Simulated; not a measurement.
# LiTiS2 (P-3m1): relaxation of cell and ions from a Python script

All numbers are computed with the Python package of the program. Level of theory: DFT PBE, plane waves, PAW.

**1. The system**

Symmetry: P-3m1, No. 164, trigonal system. Conventional cell: a = 3.408 Å, b = 3.408 Å, c = 5.699 Å, α = 90.00°, β = 90.00°, γ = 120.00°. Li (site symmetry -3m) has 6 S at 2.43 Å as nearest neighbours. Ti (site symmetry -3m) has 6 S at 2.43 Å as nearest neighbours. S (site symmetry 3m) is surrounded by 3 Li at 2.43 Å and 3 Ti at 2.43 Å.

The script holds or builds the structure itself.

**2. The code**

vcrelax.py

```python
import warnings

import dft as az
import matplotlib.pyplot as plt
import numpy as np

def edges_and_angles(cell):
    cell = np.asarray(cell)
    a, b, c = np.linalg.norm(cell, axis=1)
    cosines = cell[1] @ cell[2] / (b * c), cell[0] @ cell[2] / (a * c), cell[0] @ cell[1] / (a * b)
    return (a, b, c, *np.degrees(np.arccos(cosines)))

warnings.simplefilter("ignore", az.DeckWarning)

lattice = az.Lattice.of(
    [3.4079, 0.0, 0.0],
    [-1.70395, 2.951328, 0.0],
    [0.0, 0.0, 5.6989],
)
sites = [
    ("Li", [0.0, 0.0, 0.5]),
    ("Ti", [0.0, 0.0, 0.0]),
    ("S", [1 / 3, 2 / 3, 0.25]),
    ("S", [2 / 3, 1 / 3, 0.75]),
]
xtal = az.Crystal(lattice=lattice)
for symbol, position in sites:
    xtal = xtal.atom(symbol, position)

calculation = (
    xtal.calculation()
    .functional(az.Functional.PBE)
    .pseudopotentials("paw")
    .basis(510)
    .kpoints(length=24)
    .occupations("fermi_dirac", width=0.1)
    .relax(force_tolerance=0.02, fix_cell=["c/a", "angles"])
)
steps = []


def collect(event):
    if event["event"] == "relax_step":
        steps.append(event["data"])


result = calculation.session().plan().execute(on_event=collect)
data = result.report
for s in steps:
    flag = "" if s["accepted"] else "  (rejected)"
    print("step %2d  E = %.5f eV  Fmax = %.4f eV/A%s" % (s["step"], s["lagrangian_ev"], s["allowed_force_max_ev_ang"], flag))

first, last = steps[0], steps[-1]
symbols = [site.symbol for site in result.lattice.sites]
print(f"energy gained {first['lagrangian_ev'] - last['lagrangian_ev']:.4f} eV in {len(steps) - 1} steps")
for label, vectors in (("before", first["cell_ang"]), ("after", result.lattice.cell_ang)):
    print(label, "a b c (A) {:.4f} {:.4f} {:.4f}  angles {:.2f} {:.2f} {:.2f}".format(*edges_and_angles(vectors)), f" V = {abs(np.linalg.det(vectors)):.3f} A^3")
print("final stress (GPa):", np.round(np.diag(data["stress_gpa"]), 3) + 0.0)

print("atom   start x y z (A)              end x y z (A)")
for symbol, a, b in zip(symbols, first["positions_ang"], last["positions_ang"]):
    print(f"{symbol:3s}", " ".join(f"{v:8.4f}" for v in a), "  ", " ".join(f"{v:8.4f}" for v in b))

fig, (top, bottom) = plt.subplots(2, 1, sharex=True, figsize=(4.5, 4))
top.plot([s["lagrangian_ev"] - last["lagrangian_ev"] for s in steps], "o-")
top.set_ylabel("E - E(final) (eV)")
bottom.semilogy([max(s["allowed_force_max_ev_ang"], 1e-6) for s in steps], "s-")
bottom.set(xlabel="step", ylabel="largest force (eV/A)")
fig.tight_layout()
fig.savefig("relax.png", dpi=100)

print(f"free energy      {data['free_energy_ev']:.5f} eV")
print(f"per atom         {data['free_energy_ev'] / len(result.lattice.sites):.5f} eV")
print(f"SCF iterations   {data['n_iterations']}  (converged: {data['converged']})")
```

**3. The input behind the calls**

The package turns the script's settings into the engine's input:

```yaml
crystal:
  lattice:
    - [3.4079, 0.0, 0.0]
    - [-1.70395, 2.951328, 0.0]
    - [0.0, 0.0, 5.6989]
  atoms:
    - { symbol: Li, position: [0.0, 0.0, 0.5] }
    - { symbol: Ti, position: [0.0, 0.0, 0.0] }
    - { symbol: S, position: [0.3333333333333333, 0.6666666666666666, 0.25] }
    - { symbol: S, position: [0.6666666666666666, 0.3333333333333333, 0.75] }
basis:
  ecutwfc: 510.0
kpoints:
  mp_grid:
    grid: [8, 8, 4]
hamiltonian:
  xc: pbe
  pseudopotentials:
    kind: paw
scf:
  occupations:
    method: fermi_dirac
    width: 0.1
relax:
  f_tol: 0.02
  cell:
    fix: [c/a, angles]
```

**4. The run**

Run with:

```
> python vcrelax.py
```

Q: Estimate wall time and peak memory on 1 thread of Arm Neoverse V1, shared host.

About 58 s, with a peak of 0.58 GiB.
